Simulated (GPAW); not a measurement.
# TePd (P-6m2) in GPAW: convergence with plane-wave cutoff (eV)

Aim: find how far plane-wave cutoff (eV) must go before the results for TePd settle, at r2SCAN. This setting moves, with any that are tied to it; all else stays.

All numbers are computed with GPAW 26.7.0; they aren't measurements. Logs are shortened: lines on timing, memory, paths and dates and some standing lists are left out, and cuts for length are marked. The log counts tension as positive stress, the text compression.

### Step 1. Starting point

It takes space group P-6m2 (No. 187, hexagonal). The conventional cell has a = 4.035 Å, b = 4.035 Å, c = 3.938 Å, α = 90.00°, β = 90.00°, γ = 120.00°. Pd (site symmetry -6m2) has 6 Te at 3.05 Å as nearest neighbours. Te (site symmetry -6m2) is surrounded by 6 Pd at 3.05 Å.

Measurements of this composition are mostly on another form, of space group No. 194.

### Step 2. With plane-wave cutoff (eV) 200

Input file run.py:

```python
from ase import Atoms
from ase.dft.bandgap import bandgap
from ase.io import write
from ase.units import GPa
from gpaw import GPAW, PW

atoms = Atoms(['Pd', 'Te'],
              cell=[[4.0347723379, 0.0, 0.0],
                    [-2.0173861689, 3.4942153431, 0.0],
                    [0.0, 0.0, 3.9377379]],
              scaled_positions=[[0.0, 0.0, 0.0],
                                [0.6666666667, 0.3333333333, 0.5]],
              pbc=True)

calc = GPAW(mode=PW(200),
            xc='MGGA_X_R2SCAN+MGGA_C_R2SCAN',
            kpts={'size': (6, 6, 5), 'gamma': True},
            occupations={'name': 'fermi-dirac', 'width': 0.05},
            nbands=22,
            convergence={'density': 1e-05, 'energy': 1e-05},
            maxiter=100,
            txt='gpaw.txt')
atoms.calc = calc
energy = atoms.get_potential_energy()
forces = atoms.get_forces()
stress = atoms.get_stress()
calc.write('gs.gpw')
write('result.traj', atoms)
print(f'Energy: {energy:.6f} eV')
print('Forces (eV/A):')
print(forces.round(4))
print('Stress (GPa):', (stress / GPa).round(3))
print('Fermi level:', round(calc.get_fermi_level(), 4), 'eV')
print(f'Gap: {bandgap(calc)[0]:.4f} eV, direct: {bandgap(calc, direct=True)[0]:.4f} eV')
```

Potentials or basis: GPAW PAW data sets (gpaw-data 1.2.1), pw.

Run with:

```bash
> OMP_NUM_THREADS=1 python run.py
```

Wall time 11 s (1 thread of Arm Neoverse V2, shared host); peak memory 0.24 GiB.

Results:

```
Free energy            : -34.2736 eV
Pressure               : -14.3 GPa
Band gap on the k mesh : none (metal or under the smearing width)
```

### Step 3. With plane-wave cutoff (eV) 250

Changes to run.py since step 2:

```diff
@@ -14,3 +14,3 @@
 
-calc = GPAW(mode=PW(200),
+calc = GPAW(mode=PW(250),
             xc='MGGA_X_R2SCAN+MGGA_C_R2SCAN',
```

Potentials or basis: GPAW PAW data sets (gpaw-data 1.2.1), pw.

Run with:

```bash
> OMP_NUM_THREADS=1 python run.py
```

It took 13 s on 1 thread of Arm Neoverse V2, shared host; peak memory 0.24 GiB.

Results:

```
Free energy            : -34.4368 eV
Pressure               : -14.0 GPa
Band gap on the k mesh : none (metal or under the smearing width)
```

### Step 4. With plane-wave cutoff (eV) 300

Changes to run.py since step 3:

```diff
@@ -14,3 +14,3 @@
 
-calc = GPAW(mode=PW(250),
+calc = GPAW(mode=PW(300),
             xc='MGGA_X_R2SCAN+MGGA_C_R2SCAN',
```

Run with:

```bash
> OMP_NUM_THREADS=1 python run.py
```

Wall time 19 s (1 thread of Arm Neoverse V2, shared host); peak memory 0.25 GiB.

Results:

| Quantity | Value |
| --- | --- |
| Free energy | -34.6573 eV |
| Pressure | -14.7 GPa |
| Band gap on the k mesh | none (metal or under the smearing width) |

### Step 5. With plane-wave cutoff (eV) 350

Changes to run.py since step 4:

```diff
@@ -14,3 +14,3 @@
 
-calc = GPAW(mode=PW(300),
+calc = GPAW(mode=PW(350),
             xc='MGGA_X_R2SCAN+MGGA_C_R2SCAN',
```

Run with:

```bash
> OMP_NUM_THREADS=1 python run.py
```

Run time: 23 s. Hardware: 1 thread of Arm Neoverse V2, shared host; peak memory 0.25 GiB.

What came out:

```
Free energy            : -34.8474 eV
Pressure               : -13.9 GPa
Band gap on the k mesh : none (metal or under the smearing width)
```

### Step 6. With plane-wave cutoff (eV) 400

Changes to run.py since step 5:

```diff
@@ -14,3 +14,3 @@
 
-calc = GPAW(mode=PW(350),
+calc = GPAW(mode=PW(400),
             xc='MGGA_X_R2SCAN+MGGA_C_R2SCAN',
```

Potentials or basis: GPAW PAW data sets (gpaw-data 1.2.1), pw.

Run with:

```bash
> OMP_NUM_THREADS=1 python run.py
```

It took 21 s on 1 thread of Arm Neoverse V2, shared host; peak memory 0.26 GiB.

Results:

| Property | Result |
| --- | --- |
| Free energy | -34.9419 eV |
| Pressure | -13.0 GPa |
| Band gap on the k mesh | none (metal or under the smearing width) |

### Step 7. With plane-wave cutoff (eV) 500

Changes to run.py since step 6:

```diff
@@ -14,3 +14,3 @@
 
-calc = GPAW(mode=PW(400),
+calc = GPAW(mode=PW(500),
             xc='MGGA_X_R2SCAN+MGGA_C_R2SCAN',
```

Run with:

```bash
> OMP_NUM_THREADS=1 python run.py
```

It took 38 s on 1 thread of Arm Neoverse V2, shared host; peak memory 0.27 GiB.

It converged, with:

```yaml
Free_energy: -34.9923 eV
Pressure: -12.1 GPa
Band_gap_on_the_k_mesh: none (metal or under the smearing width)
```

### Step 8. With plane-wave cutoff (eV) 600

Changes to run.py since step 7:

```diff
@@ -14,3 +14,3 @@
 
-calc = GPAW(mode=PW(500),
+calc = GPAW(mode=PW(600),
             xc='MGGA_X_R2SCAN+MGGA_C_R2SCAN',
```

Run with:

```bash
> OMP_NUM_THREADS=1 python run.py
```

Wall time 46 s (1 thread of Arm Neoverse V2, shared host); peak memory 0.28 GiB.

The run converged. Its results:

```yaml
Free_energy: -34.9981 eV
Pressure: -12.0 GPa
Band_gap_on_the_k_mesh: none (metal or under the smearing width)
```

### Step 9. With plane-wave cutoff (eV) 800

Changes to run.py since step 8:

```diff
@@ -14,3 +14,3 @@
 
-calc = GPAW(mode=PW(600),
+calc = GPAW(mode=PW(800),
             xc='MGGA_X_R2SCAN+MGGA_C_R2SCAN',
```

Potentials or basis: GPAW PAW data sets (gpaw-data 1.2.1), pw.

Run with:

```bash
> OMP_NUM_THREADS=1 python run.py
```

Wall time 69 s (1 thread of Arm Neoverse V2, shared host); peak memory 0.31 GiB.

The run converged. Its results:

* Free energy: -34.9991 eV
* Pressure: -12.0 GPa
* Band gap on the k mesh: none (metal or under the smearing width)

### Step 10. With plane-wave cutoff (eV) 1000

Changes to run.py since step 9:

```diff
@@ -14,3 +14,3 @@
 
-calc = GPAW(mode=PW(800),
+calc = GPAW(mode=PW(1000),
             xc='MGGA_X_R2SCAN+MGGA_C_R2SCAN',
```

Potentials or basis: GPAW PAW data sets (gpaw-data 1.2.1), pw.

Run with:

```bash
> OMP_NUM_THREADS=1 python run.py
```

gpaw.txt:

```text
__  _  _
 | _ |_)|_||  |
 |__||  | ||/\| - 26.7.0

Input parameters:
  mode=PW(ecut=1000.0),
  convergence={'density': 1e-05, 'energy': 1e-05},
  kpts=MonkhorstPack(size=(6, 6, 5), gamma=True),
  maxiter=100,
  nbands=22,
  occupations=Occupations(name='fermi-dirac', width=0.05),
  xc=XC(name='MGGA_X_R2SCAN+MGGA_C_R2SCAN')

Diagonalizing LCAO Hamiltonian
Converting LCAO to pw mode

             Te

       Pd

Atoms  # Å, Bohr magnetons
|   | symbol |        x |        y |        z |    initial magnetic moments |
|---|--------|----------|----------|----------|-----------------------------|
| 0 |     Pd | 0.000000 | 0.000000 | 0.000000 | ( 0.0000,  0.0000,  0.0000) |
| 1 |     Te | 2.017386 | 1.164738 | 1.968869 | ( 0.0000,  0.0000,  0.0000) |

Unit cell  # Å
| periodic |         x |        y |        z |  lengths |     angles |
|----------|-----------|----------|----------|----------|------------|
|      yes |  4.034772 | 0.000000 | 0.000000 | 4.034772 |  90.000000 |
|      yes | -2.017386 | 3.494215 | 0.000000 | 4.034772 |  90.000000 |
|      yes |  0.000000 | 0.000000 | 3.937738 | 3.937738 | 120.000000 |

Number of symmetries: 12
Symmetry operations  # r_c * U_cc + t_c -> r_c
|    | kind |            matrix            |
|----|------|------------------------------|
|  0 |  σ   |  1, 1, 0,  0,-1, 0,  0, 0, 1 |
|  1 |  C2  |  1, 1, 0,  0,-1, 0,  0, 0,-1 |
|  2 |  E   |  1, 0, 0,  0, 1, 0,  0, 0, 1 |
|  3 |  σ   |  1, 0, 0,  0, 1, 0,  0, 0,-1 |
|  4 |  C3  |  0, 1, 0, -1,-1, 0,  0, 0, 1 |
|  5 |  S3  |  0, 1, 0, -1,-1, 0,  0, 0,-1 |
|  6 |  σ   |  0,-1, 0, -1, 0, 0,  0, 0, 1 |
|  7 |  C2  |  0,-1, 0, -1, 0, 0,  0, 0,-1 |
|  8 |  σ   | -1, 0, 0,  1, 1, 0,  0, 0, 1 |
|  9 |  C2  | -1, 0, 0,  1, 1, 0,  0, 0,-1 |
| 10 |  C3  | -1,-1, 0,  1, 0, 0,  0, 0, 1 |
| 11 |  S3  | -1,-1, 0,  1, 0, 0,  0, 0,-1 |

BZ-sampling:
  Number of BZ points: 180
  Number of IBZ points: 21

  Monkhorst-Pack size: [6, 6, 5]
  Monkhorst-Pack shift: [0.08333333333333333, 0.08333333333333333, 0.0]

[... 91 lines left out ...]
eigensolver:
  PPCG
  Converge bands: occupied
  niter=2

density mixing:
  MSR1-Mixer
  Pratt-step length: 0.05
  Maximum mixing coefficient: 0.75
  Old densities: 10
  SVD Regularization: 0.005
  Good broyden scale: 1.0
  Trust region scale: 1.0
  Backstep threshold: 4.0
  History deletion threshold: 6.0
  Fourier metric: weight=20.0, sigma=0.015

occupation numbers:
  Fermi-Dirac:
    width: 0.0500  # eV

poisson solver:
  ecut: 8000.0  # eV

xc functional:
  name: MGGA_X_R2SCAN+MGGA_C_R2SCAN with 2 nearest neighbor stencil

convergence criteria:
- Maximum integral of absolute [dens]ity change: 1e-05 electrons / valence electron
- Maximum [total energy] change in last 3 cyles: 1e-05 eV / valence electron
- Maximum integral of absolute [eigenst]ate change: 4e-08 eV^2 / valence electron
maximum number of iterations: 100

SCF iterations
|iter     | |      energy | eigst |  dens |
|---------|-|-------------|-------|-------|
|iter:   1| |  -41.394429 | +0.15 |       |
|iter:   2| |  -35.472695 | -0.97 | -0.94 |
|iter:   3| |  -34.960857 | -1.38 | -1.11 |
|iter:   4| |  -34.977722 | -2.23 | -1.47 |
|iter:   5| |  -34.988481 | -2.14 | -1.64 |
|iter:   6| |  -34.989552 | -3.57 | -2.40 |
|iter:   7| |  -34.989898 | -4.09 | -2.76 |
|iter:   8| |  -34.989906 | -5.59 | -3.63 |
|iter:   9| |  -34.989909c| -6.29 | -4.02 |
|iter:  10| |  -34.989909c| -7.15 | -4.75 |
|iter:  11| |  -34.989909c| -7.69c| -5.21c|

Converged in 11 steps
Energy contributions relative to reference atoms: (reference = -322018.174152)

Energy contributions:
  Kinetic:         -13.752203
  Coulomb:           7.887875
  Zero:             -0.368575
  External:          0.000000
  Xc:              -28.747539
  Entropy:          -0.018935
  Spinorbit:         0.000000
  ----------------------------
  Free energy:     -34.999377
  Extrapolated:    -34.989909

dipole moment: (-3.413090, -11.559340, -11.435433)  # |e|*Ang

Fermi level: 5.129
Eigenvalues  # (at kpt = [0.000, 0.000, 0.000])
| band index |      eig [eV] | occ [0-2] |
|------------|---------------|-----------|
|          0 |       -45.933 |     2.000 |
|        ... |               |           |
|          2 |       -45.813 |     2.000 |
|          3 |        -7.100 |     2.000 |
|          4 |         2.425 |     2.000 |
|          5 |         2.425 |     2.000 |
|          6 |         2.555 |     2.000 |
|          7 |         3.228 |     2.000 |
[... 8 lines left out ...]
|         16 |        15.687 |     0.000 |
|         17 |        17.671 |     0.000 |
|        ... |               |           |
|         21 |        20.556 |     0.000 |

No gap
No difference between direct/indirect transitions

Forces  # eV/Ang
|        x |       y |       z |
|----------|---------|---------|
|  0.00000 | 0.00000 | 0.00000 |  # Pd   0
| -0.00000 | 0.00000 | 0.00000 |  # Te   1

Stress tensor  # eV/Ang^3
|         x |         y |        z |
|-----------|-----------|----------|
|  0.064828 | -0.000000 | 0.000000 |
| -0.000000 |  0.064828 | 0.000000 |
|  0.000000 |  0.000000 | 0.095284 |

# Writing to gs.gpw (mode='')
```

stdout:

```text
Energy: -34.989909 eV
Forces (eV/A):
[[ 0.  0.  0.]
 [-0.  0.  0.]]
Stress (GPa): [10.387 10.387 15.266  0.     0.    -0.   ]
Fermi level: 5.1285 eV
Gap: 0.0000 eV, direct: 0.0000 eV
```

Wall time 96 s (1 thread of Arm Neoverse V2, shared host); peak memory 0.33 GiB.

What came out:

| Property | Result |
| --- | --- |
| Free energy | -34.9994 eV |
| Pressure | -12.0 GPa |
| Band gap on the k mesh | none (metal or under the smearing width) |

### Step 11. Summary

```csv
plane-wave cutoff (eV),"energy less the tightest run, at zero smearing (meV/atom)",pressure (GPa),SCF cycles,CPU time (s),peak memory (GiB)
200,362.84,-14.32,11,11,0.24
250,281.26,-14.04,11,13,0.24
300,171.01,-14.65,11,19,0.25
350,75.96,-13.88,11,23,0.25
400,28.73,-12.95,11,21,0.26
500,3.53,-12.15,11,38,0.27
600,0.65,-12.03,11,46,0.28
800,0.12,-12.01,11,69,0.31
1000,0.00,-12.01,11,96,0.33
```

Against the tightest run, the energy stays within 1 meV/atom from 600 on; the pressure stays within 0.1 GPa from 600 on. The tightest run that finished is the yardstick and may itself not be fully converged.

Caveats: the PAW data sets were made with another functional, which shifts forces and pressure a little.
